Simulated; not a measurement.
Theory: DFT PBE, scalar-relativistic, plane waves, PAW. Cutoff 420 eV, Γ-centred meshes of about 0.25 Å⁻¹ or finer for metals and 0.3 Å⁻¹ for insulators (2π included), Gaussian smearing. No spin polarisation.

All energies are static (0 K, no zero-point motion).

Two relaxed structures of Si7P:

A.

```xyz
16
Lattice="3.7929 0.0000 0.0000 -1.8964 3.2847 0.0000 0.0000 0.0000 27.4105" Properties=species:S:1:pos:R:3 pbc="T T T"
Si    0.0000    0.0000    8.3700
Si    0.0000    0.0000   10.7233
Si    1.8964    1.0949    7.5540
Si    0.0000    2.1898    4.3683
Si    1.8964    1.0949    5.1875
Si    0.0000    0.0000   19.0404
Si    0.0000    0.0000   16.6871
Si    0.0000    2.1898   19.8564
Si    1.8964    1.0949   23.0421
Si    0.0000    2.1898   22.2229
Si    0.0000    0.0000    1.1827
Si    0.0000    0.0000   26.2277
Si    0.0000    2.1898    2.0027
Si    1.8964    1.0949   25.4078
P     0.0000    2.1898   11.6527
P     1.8964    1.0949   15.7578
```

B.

```xyz
16
Lattice="7.5795 0.0000 0.0000 -3.7897 6.5640 0.0000 0.0000 0.0000 6.5544" Properties=species:S:1:pos:R:3 pbc="T T T"
Si    1.9079    3.2745    5.3554
Si    1.9079    3.2745    1.1990
Si    3.7897    2.1880    4.4817
Si    3.7897    2.1880    2.0727
Si    3.7897    0.0150    1.1990
Si    3.7897    0.0150    5.3554
Si    1.8831    5.4633    2.0942
Si   -1.8831    5.4633    2.0942
Si    0.0000    2.2015    2.0942
Si    0.0000    2.2015    4.4602
Si   -1.8831    5.4633    4.4602
Si    1.8831    5.4633    4.4602
Si    5.6716    3.2745    5.3554
Si    5.6716    3.2745    1.1990
P     0.0000    0.0000    1.4239
P     0.0000    0.0000    5.1305
```

Question: Which is lower in energy, and by how much?

Answer: A is lower, by 52 meV/atom. A has space group P-3m1 (No. 164), 21.3 Å³/atom and a gap of 0.63 eV on its mesh; B has Si and P ordered on lonsdaleite sites, space group P-6m2 (No. 187), 20.4 Å³/atom and no gap. A holds Si–Si nets (shortest 2.34 Å); B holds Si–Si bonds in all directions (shortest 2.34 Å). In A, Si on its first site is surrounded by 4 Si at 2.34–2.35 Å; Si on its second site has 1 Si at 2.35 Å and 3 P at 2.38 Å; P has 3 Si at 2.38 Å; 5 more sites not described. In B, Si on a site of symmetry m has 4 Si at 2.34–2.40 Å; Si on a site of symmetry 3m has 4 Si at 2.34–2.41 Å; around P lie 3 Si at 2.30 Å and 1 P at 2.85 Å; 1 more site not described. Both come from trial cells of a structure search.

Weakly bound directions are ill-defined at this level, which has no dispersion term (P-3m1), and this can change margins and order among such cells. Kohn–Sham gaps at this level usually fall short of measured ones. With atoms moved at random, A came back. B had no clear such test and can be a saddle point.

Wall-clock times, where recorded: PBE cell relaxation (2 runs, 16 atoms), 43 s to 3.3 min each on one thread; PBE phonon run, 20 min on 3 threads. They ran on Intel Xeon Platinum 8488C (Sapphire Rapids). Launch command of the longest: `dft run input.yaml --threads 3 --pin off --max-ram 7680MiB --backend cpu --events-out ev --progress --plain --runs-dir out`. This isn't a like-for-like benchmark. The hosts were shared, so the times are rough. The program was a development build.
